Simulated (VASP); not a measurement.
# WSe2 on 6 metals, part 2 of 3

How strongly do Au, Ag, Al, Pd, Pt and Os bind WSe2, and where do they put its Fermi level?

VASP 6.6.1, plane waves and PAW; the level of theory is named at each step.

So far: Starting point; Relax the free sheet, optB86b-vdW; Levels of the free sheet, optB86b-vdW; Relax the metal slab, optB86b-vdW.

## Step 5: Work function of the metal, optB86b-vdW

Level: optB86b-vdW; plane waves and PAW (Os).

Input file INCAR:

```
SYSTEM = Os
PREC = Normal
ENCUT = 330
EDIFF = 1E-06
NELM = 120
ISMEAR = 1
SIGMA = 0.1
LREAL = Auto
ALGO = Fast
GGA = MK
AGGAC = 0
LUSE_VDW = .TRUE.
PARAM1 = 0.1234
PARAM2 = 1
LASPH = .TRUE.
NBANDS = 80
LORBIT = 11
LWAVE = .FALSE.
LCHARG = .FALSE.
KPAR = 4
IDIPOL = 3
LDIPOL = .TRUE.
DIPOL = 0.5 0.5 0.379
LVHAR = .TRUE.
LVACPOTAV = .TRUE.
NEDOS = 1500
```

Input file POSCAR:

```
Os
1.0
    4.9426966360      2.8536672340      0.0000000000
   -4.9426966360      2.8536672340      0.0000000000
    0.0000000000      0.0000000000     29.3494608640
Os
16
Selective dynamics
Direct
    0.0000000000      0.0000000000      0.2725774090  F F F
    0.0000000000      0.5000000000      0.2725774090  F F F
    0.5000000000      0.0000000000      0.2725774090  F F F
    0.5000000000      0.5000000000      0.2725774090  F F F
    0.1666666670      0.3333333330      0.3438315270  F F F
    0.1666666670      0.8333333330      0.3438315270  F F F
    0.6666666670      0.3333333330      0.3438315270  F F F
    0.6666666670      0.8333333330      0.3438315270  F F F
    0.0000000000      0.0000000000      0.4157756985  T T T
    0.0000000000      0.5000000000      0.4157756985  T T T
    0.5000000000      0.0000000000      0.4157756985  T T T
    0.5000000000      0.5000000000      0.4157756985  T T T
    0.1666666670      0.3333333330      0.4852926572  T T T
    0.1666666670      0.8333333330      0.4852926572  T T T
    0.6666666670      0.3333333330      0.4852926572  T T T
    0.6666666670      0.8333333330      0.4852926572  T T T
```

Input file KPOINTS:

```
Automatic mesh
0
Gamma
9 9 1
0 0 0
```

Potentials, in the order of the species: Os (PBE family, release 64).

Launch:

```sh
$ mpirun -np 4 vasp_std
```

Output:

```text
[... set-up lines as in an earlier step ...]
 entering main loop
       N       E                     dE             d eps       ncg     rms          rms(c)
DAV:   1     0.781307534088E+03    0.78131E+03   -0.38985E+04  1920   0.906E+02
DAV:   2    -0.403478192681E+02   -0.82166E+03   -0.76276E+03  2600   0.298E+02
DAV:   3    -0.135313525420E+03   -0.94966E+02   -0.90886E+02  2272   0.100E+02
DAV:   4    -0.141926151553E+03   -0.66126E+01   -0.63975E+01  2992   0.231E+01
[...]
RMM:  29    -0.130412321559E+03   -0.11934E-05   -0.99629E-08   915   0.107E-03    0.171E-04
RMM:  30    -0.130412322585E+03   -0.10256E-05   -0.83999E-08  1182   0.117E-03    0.298E-04
RMM:  31    -0.130412322944E+03   -0.35906E-06   -0.36547E-08   725   0.758E-04
 [... a notice as in an earlier step ...]

   1 F= -.13041232E+03 E0= -.13041239E+03  d E =0.200591E-03
```

Elapsed: 5.7 min, on 4 MPI ranks of Intel Xeon Platinum 8488C (Sapphire Rapids), shared host; peak memory 4 GiB.

From OUTCAR (step 5):

```text
  Total      -56.1256920    -56.1256920     -6.3982997      0.0000000      0.0000000      0.0000000
  in kB     -108.6112677   -108.6112678    -12.3816281      0.0000000      0.0000000      0.0000000
  external PRESSURE =     -76.5347212 kB  Pullay stress =       0.0000000 kB

 POSITION                                       TOTAL-FORCE (eV/Angst)
 -----------------------------------------------------------------------------------
      0.00000      0.00000      8.00000        -0.000000      0.000000      0.628970
     -2.47135      1.42683      8.00000         0.000000      0.000000      0.628970
      2.47135      1.42683      8.00000        -0.000000      0.000000      0.628970
      0.00000      2.85367      8.00000        -0.000000      0.000000      0.628970
     -0.82378      1.42683     10.09127         0.000000      0.000000     -0.667314
     -3.29513      2.85367     10.09127        -0.000000     -0.000000     -0.667314
      1.64757      2.85367     10.09127        -0.000000     -0.000000     -0.667314
     -0.82378      4.28050     10.09127         0.000000      0.000000     -0.667314
      0.00000      0.00000     12.20279         0.000000      0.000000      0.044604
     -2.47135      1.42683     12.20279         0.000000      0.000000      0.044604
      2.47135      1.42683     12.20279         0.000000      0.000000      0.044604
      0.00000      2.85367     12.20279         0.000000      0.000000      0.044604
     -0.82378      1.42683     14.24308         0.000000     -0.000000     -0.006260
     -3.29513      2.85367     14.24308         0.000000     -0.000000     -0.006260
      1.64757      2.85367     14.24308        -0.000000     -0.000000     -0.006260
     -0.82378      4.28050     14.24308         0.000000     -0.000000     -0.006260
 -----------------------------------------------------------------------------------
    total drift:                               -0.000005     -0.000001     -0.024443

  FREE ENERGIE OF THE ION-ELECTRON SYSTEM (eV)
  ---------------------------------------------------
  free  energy   TOTEN  =      -130.4123229439 eV

  energy  without entropy=     -130.4125235351  energy(sigma->0) =     -130.41238981

[... 1 part as in an earlier step ...]

[... 2 further parts left out ...]
[key lines of the parts left out:]
E-fermi :  -1.4186
```

Numbers from this step:

```
energy(sigma→0) of the program      : -130.4124 eV
work function, upper and lower side : 5.45, 5.50 eV
```

VASP warns that it found no field-free region by its own threshold; the planar potential, read 60 % of the way from the top atom to the cell's edge, stands at 5.45 eV above the Fermi level.

## Step 6: Relax the contact, optB86b-vdW

The sheet is set on the slab and relaxes with the two upper layers.

The last run ended short of its force threshold; its geometry was taken on because the forces on the free atoms were under 0.12 eV/Å.

Level: optB86b-vdW, no spin polarisation; plane waves and PAW (Os, W_sv, Se).

System, named by how it was started: WSe2 on Os. The cell holds 25 atoms: 16 Os, 3 W and 6 Se. Its edges and angles: a = 5.707 Å, b = 5.707 Å, c = 29.349 Å, α = 90.0°, β = 90.0°, γ = 120.0°. It derives from WSe2. WSe2 on 4 layers of Os, the metal strained to the sheet. Vacuum lies along c.

Input file INCAR:

```
SYSTEM = Os16W3Se6
PREC = Normal
ENCUT = 330
EDIFF = 1E-05
NELM = 120
ISMEAR = 1
SIGMA = 0.1
LREAL = Auto
ALGO = Fast
GGA = MK
AGGAC = 0
LUSE_VDW = .TRUE.
PARAM1 = 0.1234
PARAM2 = 1
LASPH = .TRUE.
NBANDS = 120
LORBIT = 11
LWAVE = .FALSE.
LCHARG = .FALSE.
KPAR = 4
IBRION = 2
NSW = 50
ISIF = 2
EDIFFG = -0.03
POTIM = 0.5
MAXMIX = 40
IDIPOL = 3
LDIPOL = .TRUE.
DIPOL = 0.5 0.5 0.471
```

Input file POSCAR:

```
Os16W3Se6
1.0
    4.9426966360      2.8536672340      0.0000000000
   -4.9426966360      2.8536672340      0.0000000000
    0.0000000000      0.0000000000     29.3494608640
Os W Se
16 3 6
Selective dynamics
Direct
    0.0000000000      0.0000000000      0.2725774090  F F F
    0.0000000000      0.5000000000      0.2725774090  F F F
    0.5000000000      0.0000000000      0.2725774090  F F F
    0.5000000000      0.5000000000      0.2725774090  F F F
    0.1666666670      0.3333333330      0.3438315270  F F F
    0.1666666670      0.8333333330      0.3438315270  F F F
    0.6666666670      0.3333333330      0.3438315270  F F F
    0.6666666670      0.8333333330      0.3438315270  F F F
    0.0000000000      0.0000000000      0.4157756980  T T T
    0.0000000000      0.5000000000      0.4157756980  T T T
    0.5000000000      0.0000000000      0.4157756980  T T T
    0.5000000000      0.5000000000      0.4157756980  T T T
    0.1666666670      0.3333333330      0.4852926570  T T T
    0.1666666670      0.8333333330      0.4852926570  T T T
    0.6666666670      0.3333333330      0.4852926570  T T T
    0.6666666670      0.8333333330      0.4852926570  T T T
    0.3333333330      0.3333333330      0.6347954200  T T T
    0.6666666670      0.0000000000      0.6347954200  T T T
    0.0000000000      0.6666666670      0.6347954200  T T T
    0.3333333330      0.0000000000      0.5772875330  T T T
    0.6666666670      0.6666666670      0.5772875330  T T T
    0.0000000000      0.3333333330      0.5772875330  T T T
    0.3333333330      0.0000000000      0.6923033080  T T T
    0.6666666670      0.6666666670      0.6923033080  T T T
    0.0000000000      0.3333333330      0.6923033080  T T T
```

Input file KPOINTS:

```
Automatic mesh
0
Gamma
6 6 1
0 0 0
```

Potentials, in the order of the species: Os, W_sv and Se (PBE family, release 64).

Launch:

```sh
$ mpirun -np 4 vasp_std
```

Output:

```text
[banner, memory and clock lines left out]
running    4 mpi-ranks, on    1 nodes
[...]
[... a notice as in an earlier step ...]

 [... a notice as in an earlier step ...]

 LDA part: xc-table for (Slater+PW92), standard interpolation
 POSCAR, INCAR and KPOINTS ok, starting setup
[...]
entering main loop
       N       E                     dE             d eps       ncg     rms          rms(c)
DAV:   1     0.136242439686E+04    0.13624E+04   -0.77436E+04  2144   0.106E+03
DAV:   2    -0.434678344387E+02   -0.14059E+04   -0.13568E+04  2272   0.368E+02
DAV:   3    -0.183411716414E+03   -0.13994E+03   -0.13501E+03  2464   0.102E+02
DAV:   4    -0.192503822116E+03   -0.90921E+01   -0.89263E+01  2768   0.240E+01
[...]
RMM:  40    -0.178499253169E+03   -0.34555E-04   -0.16677E-04  1733   0.185E-02    0.154E-02
RMM:  41    -0.178499284865E+03   -0.31696E-04   -0.10846E-04  1365   0.107E-02    0.986E-03
RMM:  42    -0.178499293301E+03   -0.84361E-05   -0.35680E-05  1203   0.806E-03
[...]
5 F= -.17863809E+03 E0= -.17863708E+03  d E =-.518383E-01
   6 F= -.17866950E+03 E0= -.17866795E+03  d E =-.314118E-01
   7 F= -.17867901E+03 E0= -.17867718E+03  d E =-.409244E-01
   8 F= -.17869343E+03 E0= -.17869147E+03  d E =-.144217E-01
   9 F= -.17869405E+03 E0= -.17869209E+03  d E =-.150363E-01
  10 F= -.17870574E+03 E0= -.17870356E+03  d E =-.116879E-01
  11 F= -.17872041E+03 E0= -.17871788E+03  d E =-.263594E-01
  12 F= -.17871111E+03 E0= -.17870867E+03  d E =-.170643E-01
  13 F= -.17872355E+03 E0= -.17872095E+03  d E =-.295038E-01
  14 F= -.17873171E+03 E0= -.17872897E+03  d E =-.815927E-02
  15 F= -.17873326E+03 E0= -.17873028E+03  d E =-.971194E-02
  16 F= -.17873381E+03 E0= -.17873091E+03  d E =-.102601E-01
  17 F= -.17873750E+03 E0= -.17873452E+03  d E =-.369021E-02
  18 F= -.17874287E+03 E0= -.17873971E+03  d E =-.905267E-02
  19 F= -.17874620E+03 E0= -.17874304E+03  d E =-.333743E-02
  20 F= -.17875115E+03 E0= -.17874798E+03  d E =-.828837E-02
  21 F= -.17875355E+03 E0= -.17875045E+03  d E =-.239300E-02
[...]
hard stop encountered!  aborting job ...
[...]
|     The electronic self-consistency was not achieved in the given           |
[...]
soft stop encountered!  aborting job ...
  22 F= -.17875556E+03 E0= -.17875259E+03  d E =-.890610E-02
 deleting file STOPCAR
```

The job ended after 67 min (4 MPI ranks; peak memory 4.3 GiB).

This run gave:

* ionic steps: 22

## Step 7: Levels of the contact, optB86b-vdW

The shift of the core potential in the sheet carries its free levels over.

Level: optB86b-vdW, no spin polarisation; plane waves and PAW (Os, W_sv, Se).

Input file INCAR:

```
SYSTEM = Os16W3Se6
PREC = Normal
ENCUT = 330
EDIFF = 1E-06
NELM = 120
ISMEAR = 1
SIGMA = 0.1
LREAL = .FALSE.
ALGO = Fast
GGA = MK
AGGAC = 0
LUSE_VDW = .TRUE.
PARAM1 = 0.1234
PARAM2 = 1
LASPH = .TRUE.
NBANDS = 120
LORBIT = 11
LWAVE = .FALSE.
LCHARG = .TRUE.
KPAR = 4
IDIPOL = 3
LDIPOL = .TRUE.
DIPOL = 0.5 0.5 0.469
LVHAR = .TRUE.
LVACPOTAV = .TRUE.
NEDOS = 1500
```

Input file POSCAR:

```
Os16W3Se6
1.0
    4.9426966360      2.8536672340      0.0000000000
   -4.9426966360      2.8536672340      0.0000000000
    0.0000000000      0.0000000000     29.3494608640
Os W Se
16 3 6
Selective dynamics
Direct
    0.0000000000      0.0000000000      0.2725774090  F F F
    0.0000000000      0.5000000000      0.2725774090  F F F
    0.5000000000      0.0000000000      0.2725774090  F F F
    0.5000000000      0.5000000000      0.2725774090  F F F
    0.1666666670      0.3333333330      0.3438315270  F F F
    0.1666666670      0.8333333330      0.3438315270  F F F
    0.6666666670      0.3333333330      0.3438315270  F F F
    0.6666666670      0.8333333330      0.3438315270  F F F
    0.0000000000      0.0000000000      0.4155665953  T T T
    0.9997422531      0.5072220128      0.4154126758  T T T
    0.5074797596      0.0002577469      0.4154126758  T T T
    0.4927779872      0.4925202404      0.4154126758  T T T
    0.1441300091      0.3334668525      0.4857920618  T T T
    0.1893368444      0.8558699909      0.4857920618  T T T
    0.6666666670      0.3333333330      0.4843872248  T T T
    0.6665331475      0.8106631556      0.4857920618  T T T
    0.3350112116      0.3347215053      0.6292410965  T T T
    0.6652784947      0.0002897063      0.6292410965  T T T
    0.9997102937      0.6649887884      0.6292410965  T T T
    0.3290731606      0.9969198546      0.5708750084  T T T
    0.6678466940      0.6709268394      0.5708750084  T T T
    0.0030801454      0.3321533060      0.5708750084  T T T
    0.3322042764      0.0001984804      0.6867730249  T T T
    0.6679942040      0.6677957236      0.6867730249  T T T
    0.9998015196      0.3320057960      0.6867730249  T T T
```

Input file KPOINTS:

```
Automatic mesh
0
Gamma
9 9 1
0 0 0
```

Launch:

```sh
$ mpirun -np 4 vasp_std
```

Output:

```text
[banner, memory and clock lines left out]
running    4 mpi-ranks, on    1 nodes
[...]
[... a notice as in an earlier step ...]

|                                                                             |
|               ----> ADVICE to this user running VASP <----                  |
|                                                                             |
|     You have a (more or less) 'large supercell' and for larger cells it     |
|     might be more efficient to use real-space projection operators.         |
|     Therefore, try LREAL= Auto in the INCAR file.                           |
|     Mind: For very accurate calculation, you might also keep the            |
|     reciprocal projection scheme (i.e. LREAL=.FALSE.).                      |
|                                                                             |

 [... a notice as in an earlier step ...]

 LDA part: xc-table for (Slater+PW92), standard interpolation
 POSCAR, INCAR and KPOINTS ok, starting setup
[...]
entering main loop
       N       E                     dE             d eps       ncg     rms          rms(c)
DAV:   1     0.137615815434E+04    0.13762E+04   -0.77500E+04  3992   0.106E+03
DAV:   2    -0.364761673396E+02   -0.14126E+04   -0.13564E+04  4176   0.369E+02
DAV:   3    -0.183386062812E+03   -0.14691E+03   -0.14131E+03  4672   0.104E+02
DAV:   4    -0.192640606926E+03   -0.92545E+01   -0.90755E+01  5152   0.240E+01
[...]
RMM:  39    -0.178825805485E+03   -0.23124E-05   -0.16142E-06  2449   0.137E-03    0.668E-04
RMM:  40    -0.178825806898E+03   -0.14128E-05   -0.11345E-06  2072   0.115E-03    0.546E-04
RMM:  41    -0.178825807320E+03   -0.42210E-06   -0.58503E-07  1923   0.970E-04
 [... a notice as in an earlier step ...]

   1 F= -.17882581E+03 E0= -.17882205E+03  d E =-.112633E-01
```

It took 15 min on 4 MPI ranks; peak memory 5 GiB.

Parts of OUTCAR (step 7):

```text
  Total      -49.2386789    -49.2386789     -7.1736010      0.0000000      0.0000000      0.0000000
  in kB      -95.2839091    -95.2839092    -13.8819472      0.0000000      0.0000000      0.0000000
  external PRESSURE =     -68.1499219 kB  Pullay stress =       0.0000000 kB

 POSITION                                       TOTAL-FORCE (eV/Angst)
 -----------------------------------------------------------------------------------
      0.00000      0.00000      8.00000         0.000000     -0.000000      0.583118
     -2.47135      1.42683      8.00000        -0.026861      0.009202      0.662739
      2.47135      1.42683      8.00000         0.021399      0.018661      0.662739
      0.00000      2.85367      8.00000         0.005461     -0.027863      0.662739
     -0.82378      1.42683     10.09127        -0.149546     -0.131280     -0.619601
     -3.29513      2.85367     10.09127        -0.038919      0.195150     -0.619601
      1.64757      2.85367     10.09127         0.000000     -0.000000     -0.840487
     -0.82378      4.28050     10.09127         0.188464     -0.063870     -0.619601
      0.00000      0.00000     12.19666         0.000000     -0.000000      0.060402
      2.43438      4.30037     12.19214         0.048885      0.007781      0.042693
      2.50704      1.44891     12.19214        -0.017704     -0.046226      0.042693
      0.00127      2.81171     12.19214        -0.031181      0.038445      0.042693
     -0.93583      1.36290     14.25774         0.038271      0.024561      0.000206
     -3.29447      2.98267     14.25774         0.002135     -0.045424      0.000206
[...]
-----------------------------------------------------------------------------------
    total drift:                               -0.000001     -0.000059     -0.008835

  FREE ENERGIE OF THE ION-ELECTRON SYSTEM (eV)
  ---------------------------------------------------
  free  energy   TOTEN  =      -178.8258073197 eV

  energy  without entropy=     -178.8145439955  energy(sigma->0) =     -178.82205288

[... 1 part as in an earlier step ...]

[... 2 further parts left out ...]
[key lines of the parts left out:]
E-fermi :   1.5602
```

This run gave:

* energy(sigma→0) of the program: -178.8221 eV
* work function, upper and lower side: 4.34, 5.42 eV

VASP warns that it found no field-free region by its own threshold; the planar potential, read 60 % of the way from the top atom to the cell's edge, stands at 4.34 eV above the Fermi level.

(Part 2 of 3 ends here.)

[Lines on the potential files, build, host, timing and source positions are cut from VASP's logs without a mark.]

[Logs are printed without paths, hosts, clocks, repeated set-up lines and the standing remarks that a program may print on its own settings, such as how far it seeks lower states.]

[Hosts, paths, dates, database ids (printed as entryN), source tags and the programs' standing remarks are cut or masked in the printed files.]

[In band tables of VASP the shares of atoms and orbitals are scaled to a sum of 1 inside the atoms' spheres.]
